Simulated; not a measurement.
# Two states of FeBiO3

```xyz
5
Lattice="3.8921 0.0000 0.0000 0.0000 3.8921 0.0000 0.0000 0.0000 3.8921" Properties=species:S:1:pos:R:3 pbc="T T T"
Fe    0.0000    0.0000    0.0000
O     1.9460    0.0000    0.0000
O     0.0000    1.9460    0.0000
O     0.0000    0.0000    1.9460
Bi    1.9460    1.9460    1.9460
```

Method: PBE, with U_eff = 3.11 eV on Fe d (all-electron-ortho-atomic projectors); PAW, plane waves to 420 eV, 6×6×6 Γ-centred mesh, fermi-dirac occupations (width 0.1 eV), atoms fixed.

State A: no moments (no spin polarisation). State B: Fe1 up (collinear spin).

Problem. Which state is lower, and how do they differ?

Solution. State B is lower by 214.8 meV an atom at zero smearing; in free energy at this smearing B lies -205.8 meV an atom from A.

| state | free energy (meV/atom) | largest moment in a small sphere (μB) | net moment (μB/cell) | gap on mesh (eV) | pressure (GPa) | largest force (eV/Å) |
| --- | --- | --- | --- | --- | --- | --- |
| A | 205.8 | 0.00 | 0.00 | metal | -10.6 | 0.00 |
| B | 0.0 | 3.72 | 4.63 | metal | 6.5 | 0.00 |

Origin: a known structure type with other elements, at an estimated volume, so it need not be a known compound. Caveats: another magnetic order, which this cell may not hold, can open a gap; odd electron count without spin polarisation, so a magnetic state may lie lower.

Timing: of two timed runs behind this (inputs of 5 atoms), the shorter needed 37 s of wall time and the longer 55 s, on one thread (processor not recorded). The program was a development build.
